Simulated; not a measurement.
# Notes on YCo$_{3}$B$_{2}$

```
B Y Co
1.0
     2.60186    4.50153    0.00000
     2.60186   -4.50153    0.00000
     0.01969    0.00000   -2.96870
B Y Co
2 1 3
Direct
  0.33200 0.66800 0.00000
  0.66800 0.33200 0.00000
  0.00000 0.00000 0.00000
  0.50000 0.00000 0.50000
  0.00000 0.50000 0.50000
  0.50000 0.50000 0.50000
```

Method: PBE, no spin polarisation; PAW, plane waves to 420 eV, 5×5×8 Γ-centred mesh, fermi-dirac occupations (width 0.1419 eV), atoms fixed.

Q: Is there a gap?

A: It is a metal, with about 3.6 states/eV a cell as the mean within 0.25 eV of the Fermi level, mostly Co d (74 %) and B p (12 %).

Q: Which atom feels the largest force, and which way?

A: The largest is on B1 (and as large on other atoms): 0.10 eV/Å, components (0.00, 0.10, 0.00). It makes 111° with the line to a nearest neighbour, Co4 at 2.10 Å.

Q: What is the formation energy?

A: -0.46 eV an atom against the elements' usual phases (free molecules for gases, crystals otherwise, with no correction for O₂ or N₂), so it is bound against them; other compounds may still compete. Relaxing would lower it.

Q: Describe some of the short contacts.

A: B–Co at 2.10 Å: least valence density 0.52 e/Å³ and ELF 0.49 there. Y–Y at 2.97 Å: least valence density 0.12 e/Å³ and ELF 0.04 there. Y–Co at 2.99 Å: least valence density 0.18 e/Å³ and ELF 0.14 there. Both are smooth PAW fields, read partly inside the augmentation spheres.

Origin: a known structure type with other elements, at an estimated volume, so it need not be a known compound. Caveats: no spin polarisation, so a magnetic state may lie lower.

The run behind this (6 atoms in its input) needed 75 s (wall time) on one thread (processor not recorded). Launch command: `dft run input.yaml --threads 1 --pin off --max-ram 2560MiB --backend cpu --events-out ev --progress --plain --runs-dir out`. The program was a development build.
